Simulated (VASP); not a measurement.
# CdTe (F-43m) in VASP: a series of runs

The runs below take CdTe through single point, with LDA.

Everything below comes from runs of VASP 6.6.1. Logs are shortened: lines on timing, memory, paths and dates and some standing lists are left out, and cuts for length are marked.

**Measured values to compare with.**

A printed reference work, data compilation reports, for a bulk crystal of CdTe at 0 K: band gap 1.607 eV.

The results are compared with them further down.

**1. The cell of the first run**

Symmetry: F-43m, No. 216, cubic system. Conventional cell: a = 6.410 Å, b = 6.410 Å, c = 6.410 Å, α = 90.00°, β = 90.00°, γ = 90.00°. Within 3.7 Å of Cd (site symmetry -43m) lie 4 Te at 2.78 Å. Within 3.7 Å of Te (site symmetry -43m) lie 4 Cd at 2.78 Å.

**2. Single point, LDA**

File INCAR:

```
SYSTEM = CdTe
  ALGO = Normal
  EDIFF = 1E-6
  ENCUT = 500
  GGA = CA
  GGA_COMPAT = .FALSE.
  ISIF = 2
  ISMEAR = 0
  LASPH = .TRUE.
  LCHARG = .FALSE.
  LREAL = .FALSE.
  LWAVE = .FALSE.
  NBANDS = 46
  NELM = 120
  PREC = Accurate
  SIGMA = 0.05
```

File KPOINTS:

```
k-points
0
G
  4 4 4
  0 0 0
```

File POSCAR:

```
CdTe
1.0
    6.4100000000      0.0000000000      0.0000000000
    0.0000000000     -6.4100000000      0.0000000000
    0.0000000000      0.0000000000     -6.4100000000
Cd Te
4 4
Direct
    0.0000000000      0.5000000000      0.5000000000
    0.5000000000      0.0000000000      0.5000000000
    0.5000000000      0.5000000000      0.0000000000
    0.0000000000      0.0000000000      0.0000000000
    0.7500000000      0.7500000000      0.7500000000
    0.2500000000      0.2500000000      0.7500000000
    0.2500000000      0.7500000000      0.2500000000
    0.7500000000      0.2500000000      0.2500000000
```

Potentials or basis: VASP PAW LDA potentials, release 64 (Cd, Te).

Command:

```console
> cat potpaw_LDA.64/Cd/POTCAR potpaw_LDA.64/Te/POTCAR > POTCAR
> mpirun -np 1 vasp_std > vasp.out
```

OUTCAR:

```text
SYSTEM = CdTe
   EDIFF = 1E-6
   ENCUT = 500
   GGA = CA
   ISIF = 2
   ISMEAR = 0
   LASPH = .TRUE.
   LREAL = .FALSE.
   NELM = 120
   PREC = Accurate

 ion  position               nearest neighbor table
   1  0.000  0.500  0.500-   5 2.78   6 2.78   7 2.78   8 2.78
   2  0.500  0.000  0.500-   5 2.78   6 2.78   7 2.78   8 2.78
   3  0.500  0.500  0.000-   5 2.78   6 2.78   7 2.78   8 2.78
   4  0.000  0.000  0.000-   5 2.78   6 2.78   7 2.78   8 2.78
   5  0.750  0.750  0.750-   1 2.78   2 2.78   3 2.78   4 2.78
   6  0.250  0.250  0.750-   1 2.78   2 2.78   3 2.78   4 2.78
   7  0.250  0.750  0.250-   1 2.78   2 2.78   3 2.78   4 2.78
   8  0.750  0.250  0.250-   1 2.78   2 2.78   3 2.78   4 2.78

  LATTYP: Found a simple cubic cell.
 ALAT       =     6.4100000000

  Lattice vectors:

 A1 = (   6.4100000000,   0.0000000000,   0.0000000000)
 A2 = (   0.0000000000,  -6.4100000000,   0.0000000000)
 A3 = (   0.0000000000,   0.0000000000,  -6.4100000000)

Analysis of symmetry for initial positions (statically):
=====================================================================
 Subroutine PRICEL returns following result:

  LATTYP: Found a face centered cubic cell.
 ALAT       =     6.4100000000

  Lattice vectors:

 A1 = (   3.2050000000,   3.2050000000,   0.0000000000)
 A2 = (   3.2050000000,   0.0000000000,  -3.2050000000)
 A3 = (   0.0000000000,   3.2050000000,  -3.2050000000)

   4 primitive cells build up your supercell.

 Routine SETGRP: Setting up the symmetry group for a
 simple cubic supercell.

 Subroutine GETGRP returns: Found 24 space group operations
 (whereof 24 operations were pure point group operations)
 out of a pool of 48 trial point group operations.

The static configuration has the point symmetry T_d .

Analysis of symmetry for dynamics (positions and initial velocities):
=====================================================================
 Subroutine PRICEL returns following result:

  LATTYP: Found a face centered cubic cell.
 ALAT       =     6.4100000000

  Lattice vectors:

 A1 = (   3.2050000000,   3.2050000000,   0.0000000000)
 A2 = (   3.2050000000,   0.0000000000,  -3.2050000000)
 A3 = (   0.0000000000,   3.2050000000,  -3.2050000000)

   4 primitive cells build up your supercell.

 Routine SETGRP: Setting up the symmetry group for a
 simple cubic supercell.

 Subroutine GETGRP returns: Found 24 space group operations
 (whereof 24 operations were pure point group operations)
 out of a pool of 48 trial point group operations.

The dynamic configuration has the point symmetry T_d .

 Subroutine INISYM returns: Found 24 space group operations
 (whereof 24 operations are pure point group operations),
 and found     4 'primitive' translations

----------------------------------------------------------------------------------------

                                     Primitive cell

  volume of cell :      65.8437

  direct lattice vectors                    reciprocal lattice vectors
     3.205000000  3.205000000  0.000000000     0.156006240  0.156006240  0.156006240
     3.205000000  0.000000000 -3.205000000     0.156006240 -0.156006240 -0.156006240
     0.000000000  3.205000000 -3.205000000    -0.156006240  0.156006240 -0.156006240

  length of vectors
     4.532554467  4.532554467  4.532554467     0.270210734  0.270210734  0.270210734

  position of ions in fractional coordinates (direct lattice)
     0.000000000  0.000000000  0.000000000
     0.250000000  0.250000000  0.250000000

  ion indices of the primitive-cell ions
   primitive index   ion index
                 1           1
                 2           5

----------------------------------------------------------------------------------------

 KPOINTS: k-points

Automatic generation of k-mesh.
 Grid dimensions read from file:
 generate k-points for:    4    4    4

 Generating k-lattice:

  Cartesian coordinates                     Fractional coordinates (reciprocal lattice)
     0.039001560  0.000000000  0.000000000     0.250000000  0.000000000  0.000000000
     0.000000000 -0.039001560  0.000000000     0.000000000  0.250000000  0.000000000
     0.000000000  0.000000000 -0.039001560     0.000000000  0.000000000  0.250000000

  Length of vectors
     0.039001560  0.039001560  0.039001560

  Shift w.r.t. Gamma in fractional coordinates (k-lattice)
     0.000000000  0.000000000  0.000000000

 Subroutine IBZKPT returns following result:
 ===========================================

 Found     10 irreducible k-points:

 Following reciprocal coordinates:
            Coordinates               Weight
  0.000000  0.000000  0.000000      1.000000
  0.250000  0.000000  0.000000      6.000000
  0.500000  0.000000  0.000000      3.000000
  0.250000  0.250000  0.000000     12.000000
  0.500000  0.250000  0.000000     12.000000
  0.500000  0.500000  0.000000      3.000000
  0.250000  0.250000  0.250000      8.000000
  0.500000  0.250000  0.250000     12.000000
  0.500000  0.500000  0.250000      6.000000
  0.500000  0.500000  0.500000      1.000000
   k-points           NKPTS =     10   k-points in BZ     NKDIM =     10   number of bands    NBANDS=     46
   number of dos      NEDOS =    301   number of ions     NIONS =      8
   total plane-waves  NPLWV = 110592
   dimension x,y,z NGX =    48 NGY =   48 NGZ =   48
   dimension x,y,z NGXF=    96 NGYF=   96 NGZF=   96
   ions per type =               4   4
   NGX,Y,Z   is equivalent  to a cutoff of  12.45, 12.45, 12.45 a.u.
   NGXF,Y,Z  is equivalent  to a cutoff of  24.90, 24.90, 24.90 a.u.
 SYSTEM =  CdTe
   PREC   = accura    normal or accurate (medium, high low for compatibility)
   ISTART =      0    job   : 0-new  1-cont  2-samecut
   ICHARG =      2    charge: 1-file 2-atom 10-const
   ISPIN  =      1    spin polarized calculation?
   LNONCOLLINEAR =      F non collinear calculations
   LSORBIT =      F    spin-orbit coupling
   LASPH  =      T    aspherical Exc in radial PAW
   ENCUT  =  500.0 eV  36.75 Ry    6.06 a.u.  11.69 11.69 11.69*2*pi/ulx,y,z
   NELM   =    120;   NELMIN=  2; NELMDL= -5     # of ELM steps
   EDIFF  = 0.1E-05   stopping-criterion for ELM
   LREAL  =      F    real-space projection
   EDIFFG = 0.1E-04   stopping-criterion for IOM
   NSW    =      0    number of steps for IOM
   IBRION =     -1    ionic relax: 0-MD 1-quasi-New 2-CG
   NFREE  =      0    steps in history (QN), initial steepest desc. (CG)
   ISIF   =      2    stress and relaxation
   ISYM   =      2    0-nonsym 1-usesym 2-fastsym
   POTIM  = 0.5000    time-step for ionic-motion
   TEBEG  =    0.0;   TEEND  =   0.0 temperature during run
   PSTRESS=    0.0 pullay stress
   NELECT =      72.0000    total number of electrons
   NUPDOWN=      -1.0000    fix difference up-down
   EMIN   =  10.00;   EMAX   =-10.00  energy-range for DOS
   EFERMI =   0.00;   METHOD = LEGACY
   ISMEAR =     0;   SIGMA  =   0.05  broadening in eV -4-tet -1-fermi 0-gaus
   EFERMI_NEDOS =   21; number of points for ismear=-14 and -15
   IALGO  =     38    algorithm
   IMIX   =      4    mixing-type and parameters
     AMIX     =   0.40;   BMIX     =  1.00
     AMIX_MAG =   1.60;   BMIX_MAG =  1.00
  volume/ion in A,a.u.               =      32.92       222.17
  Fermi-wavevector in a.u.,A,eV,Ry     =   1.062497  2.007828 15.359610  1.128899
  Thomas-Fermi vector in A             =   2.197950
   LORBIT       =      0    0 simple, 1 ext, 2 COOP (PROOUT), +10 PAW based schemes
   GGA     = CA    functional components
   LHFCALC =     F    Hartree Fock is set to
   AEXX    =    0.0000 exact exchange contribution
   IVDW    =     0    specifies the selected vdW correction
   LEPSILON=     F    determine dielectric tensor
   LRPA    =     F    only Hartree local field effects (RPA)
 non-spin polarized calculation
 Gauss-broadening in eV      SIGMA  =   0.05
  energy-cutoff  :      500.00
  volume of cell :      263.37
 maximum number of plane-waves:      6728
 NGX is ok and might be reduce to    48

 number of electron      71.9999993 magnetization

 Free energy of the ion-electron system (eV)
  ---------------------------------------------------
  ext. energy  EPLUGINS =         0.00000000
  ---------------------------------------------------
  free energy    TOTEN  =       -24.20142894 eV

  energy without entropy =      -24.20142894  energy(sigma->0) =      -24.20142894

 E-fermi :   2.6954     XC(G=0):  -9.0897

 val. band max:        2.4666611628   @ k =   0.0000   0.0000   0.0000
 cond. band min:       3.1195635522   @ k =   0.0000   0.0000   0.0000
 fundamental gap:      0.6529023894
 Fermi energy:         2.6953743052

 k-point     1 :       0.0000    0.0000    0.0000
  band No.  band energies     occupation
      1      -8.9686      2.00000
      2      -8.3990      2.00000
      3      -8.3990      2.00000
      4      -8.3990      2.00000
      5      -5.9464      2.00000
      6      -5.9464      2.00000
[... 38 lines left out ...]
     45       6.9439      0.00000
     46       6.9439      0.00000

 k-point     2 :       0.2500    0.0000    0.0000
  band No.  band energies     occupation
      1      -8.8837      2.00000
      2      -8.4784      2.00000
      3      -8.4000      2.00000
      4      -8.4000      2.00000
      5      -5.9223      2.00000
      6      -5.9223      2.00000
[... 38 lines left out ...]
     45       7.5446      0.00000
     46       7.5446      0.00000

 k-point     3 :       0.5000    0.0000    0.0000
  band No.  band energies     occupation
      1      -8.6784      2.00000
      2      -8.6784      2.00000
      3      -8.4009      2.00000
      4      -8.4009      2.00000
      5      -5.8606      2.00000
      6      -5.8606      2.00000
[... 38 lines left out ...]
     45       7.9249      0.00000
     46       7.9249      0.00000

 k-point     4 :       0.2500    0.2500    0.0000
  band No.  band energies     occupation
      1      -8.8105      2.00000
      2      -8.4669      2.00000
      3      -8.4669      2.00000
      4      -8.4116      2.00000
      5      -5.9202      2.00000
      6      -5.9067      2.00000
[... 38 lines left out ...]
     45       7.2825      0.00000
     46       7.8014      0.00000

 k-point     5 :       0.5000    0.2500    0.0000
  band No.  band energies     occupation
      1      -8.6357      2.00000
      2      -8.6357      2.00000
      3      -8.4393      2.00000
      4      -8.4393      2.00000
      5      -5.8760      2.00000
      6      -5.8760      2.00000
[... 38 lines left out ...]
     45       7.7874      0.00000
     46       7.7972      0.00000

 k-point     6 :       0.5000    0.5000    0.0000
  band No.  band energies     occupation
      1      -8.5354      2.00000
      2      -8.5354      2.00000
      3      -8.5354      2.00000
      4      -8.5354      2.00000
      5      -5.8574      2.00000
      6      -5.8574      2.00000
[... 38 lines left out ...]
     45       8.0210      0.00000
     46       8.0210      0.00000

 k-point     7 :       0.2500    0.2500    0.2500
  band No.  band energies     occupation
      1      -8.7495      2.00000
      2      -8.4666      2.00000
      3      -8.4666      2.00000
      4      -8.4666      2.00000
      5      -5.9067      2.00000
      6      -5.9067      2.00000
[... 38 lines left out ...]
     45       7.5173      0.00000
     46       7.7443      0.00000

 k-point     8 :       0.5000    0.2500    0.2500
  band No.  band energies     occupation
      1      -8.6051      2.00000
      2      -8.6051      2.00000
      3      -8.4662      2.00000
      4      -8.4662      2.00000
      5      -5.8808      2.00000
      6      -5.8808      2.00000
[... 38 lines left out ...]
     45       8.1797      0.00000
     46       8.1869      0.00000

 k-point     9 :       0.5000    0.5000    0.2500
  band No.  band energies     occupation
      1      -8.5338      2.00000
      2      -8.5338      2.00000
      3      -8.5338      2.00000
      4      -8.5338      2.00000
      5      -5.8676      2.00000
      6      -5.8676      2.00000
[... 38 lines left out ...]
     45       7.8334      0.00000
     46       7.8334      0.00000

 k-point    10 :       0.5000    0.5000    0.5000
  band No.  band energies     occupation
      1      -8.5321      2.00000
      2      -8.5321      2.00000
      3      -8.5321      2.00000
      4      -8.5321      2.00000
      5      -5.8764      2.00000
      6      -5.8764      2.00000
[... 38 lines left out ...]
     45       7.5479      0.00000
     46       7.5479      0.00000

------------------------ aborting loop because EDIFF is reached ----------------------------------------

  FORCE on cell =-STRESS in cart. coord.  units (eV):
  Direction    XX          YY          ZZ          XY          YZ          ZX
  --------------------------------------------------------------------------------------
  -------------------------------------------------------------------------------------
  Total        0.3800934      0.3800934      0.3800934     -0.0000000      0.0000000      0.0000000
  in kB        2.3122078      2.3122078      2.3122078     -0.0000000      0.0000000      0.0000000
  external PRESSURE =       2.3122078 kB  Pullay stress =       0.0000000 kB

 VOLUME and BASIS-vectors are now :
 -----------------------------------------------------------------------------
  energy-cutoff  :      500.00
  volume of cell :      263.37
      direct lattice vectors                 reciprocal lattice vectors
     6.410000000  0.000000000  0.000000000     0.156006240  0.000000000  0.000000000
     0.000000000 -6.410000000  0.000000000     0.000000000 -0.156006240  0.000000000
     0.000000000  0.000000000 -6.410000000     0.000000000  0.000000000 -0.156006240

 POSITION                                       TOTAL-FORCE (eV/Angst)
 -----------------------------------------------------------------------------------
      0.00000     -3.20500     -3.20500        -0.000000     -0.000000      0.000000
      3.20500      0.00000     -3.20500        -0.000000      0.000000      0.000000
      3.20500     -3.20500      0.00000         0.000000      0.000000      0.000000
      0.00000      0.00000      0.00000         0.000000     -0.000000     -0.000000
      4.80750     -4.80750     -4.80750         0.000000     -0.000000     -0.000000
      1.60250     -1.60250     -4.80750         0.000000      0.000000     -0.000000
      1.60250     -4.80750     -1.60250         0.000000     -0.000000     -0.000000
      4.80750     -1.60250     -1.60250         0.000000     -0.000000     -0.000000
 -----------------------------------------------------------------------------------
    total drift:                                0.000000     -0.000000      0.000000

  FREE ENERGIE OF THE ION-ELECTRON SYSTEM (eV)
  ---------------------------------------------------
  free  energy   TOTEN  =       -24.2014289408 eV

  energy  without entropy=      -24.2014289408  energy(sigma->0) =      -24.20142894
```

It took 1.7 min on 1 thread of Intel Xeon 8481C, shared host; peak memory 0.3 GiB.

What came out:

* Free energy: -24.2014 eV
* Pressure: 0.2 GPa
* Band gap on the k mesh: 0.65 eV

Levels at points of the mesh, in eV from the valence-band top:
```tsv
k point	band 33	band 34	band 35	band 36	band 37	band 38	band 39	band 40
(0.00, 0.00, 0.00)	-2.01	0.00	0.00	0.00	0.65	2.37	2.37	2.37
(0.50, 0.00, 0.00)	-1.18	-1.18	-1.18	-1.18	2.86	2.86	3.17	3.17
(0.50, 0.50, 0.00)	-0.87	-0.87	-0.87	-0.87	3.08	3.08	3.08	3.08
(0.50, 0.50, 0.50)	-0.84	-0.84	-0.84	-0.84	1.69	1.69	1.69	1.69
```

Caveat: semilocal functionals underestimate gaps, and a narrow one can read as zero; spin-orbit coupling is left out, which moves the levels of the heavy elements.

[end of part 1 of 2]
